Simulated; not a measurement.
## Strain and the gap of SrTe (CsCl type)

SrTe built on the CsCl prototype, relaxed with r2SCAN. The symmetry is Pm-3m (No. 221, cubic); a = 4.079 Å in the conventional setting, 33.93 Å³ an atom. Sr is surrounded by 8 Te at 3.53 Å; Te is surrounded by 8 Sr at 3.53 Å.

The axes x, y and z are those of this cell:
```yaml
crystal:
  lattice:
    - [4.07897, 0.00000, 0.00000]
    - [0.00000, 4.07897, 0.00000]
    - [0.00000, 0.00000, 4.07897]
  atoms:
    - { symbol: Sr, position: [0.00000, 0.00000, 0.00000] }
    - { symbol: Te, position: [0.50000, 0.50000, 0.50000] }
```

Unstrained: With PBE the gap is 0.472 eV and direct, at M. With r2SCAN the gap is 0.908 eV and direct, at M. The HSE06 gap is direct at M: 1.082 eV. Meshes: PBE 6×6×6, r2SCAN 6×6×6, HSE06 4×4×4. Strains are changes of length per length, and xy shears are angles. After each strain the atoms were relaxed again with r2SCAN in this cell and within any symmetry left, so distortions that break it or need a larger cell weren't tested; points keep the names that they have in the unstrained zone. Note: simulated data, non-magnetic, for a generated structure that need not be the stable one.

Changes of the least gap in eV (an overlap counts as a negative gap):
```csv
strain,volume change (%),space group,PBE,r2SCAN,HSE06,"energy rise, r2SCAN (meV/atom)"
uniaxial +5.1 % along x,+5.1,P4/mmm,-0.159,-0.170,-0.171,27.2
"epitaxial +1.61 % in the xy plane, free normal strain -0.09 %",+3.2,P4/mmm,-0.103,-0.110,-0.110,5.9
"xy shear, engineering strain (angle) +0.44 %",0.0,Cmmm,0.000,0.000,0.000,0.0
```

Uniaxial +5.1 % along x, other directions held. HSE06: the gap goes from 1.082 to 0.911 eV (-0.171 eV). Stress change with r2SCAN, compression positive: xx -4.82, yy -0.10, zz -0.10 GPa.

Epitaxial +1.61 % in the xy plane, free normal strain -0.09 %. HSE06: the gap goes from 1.082 to 0.972 eV (-0.110 eV). Stress change with r2SCAN, compression positive: xx -1.66, yy -1.66, zz +0.02 GPa.

Xy shear, engineering strain (angle) +0.44 %. HSE06: the gap goes from 1.082 to 1.082 eV (0.000 eV). Stress change with r2SCAN, compression positive: xx 0.00, yy 0.00, zz 0.00, xy -0.02 GPa.

No spin-orbit coupling is included; it can move band edges with weight on the heavy atoms by tenths of an eV.

The meshes of the hybrids are coarse, so their gaps aren't converged to the digits shown.

Run times: 15 timed runs behind this (inputs of 2 atoms) took 0.94 to 27 s of wall time each (median 2.9 s), on 2 to 4 threads of Arm Neoverse V1 (where recorded). Of these: PBE single point (3 runs), 0.94 to 1.9 s each on 4 threads; PBE band structure, 1.9 s on 2 threads; r2SCAN single point (4 runs), 2 to 2.9 s each on 2 to 4 threads; PBE relaxation, 4.2 s on 2 threads; r2SCAN relaxation, 5.1 s on 2 threads; HSE06 single point (4 runs), 14 to 27 s each on 2 to 4 threads. Launch command of the longest: `dft run input.yaml --threads 2 --pin off --max-ram 2211MiB --backend cpu --events-out ev --progress --plain --runs-dir out`. Each time covers all that its run computed. Some hosts were shared, and the program was a development build.
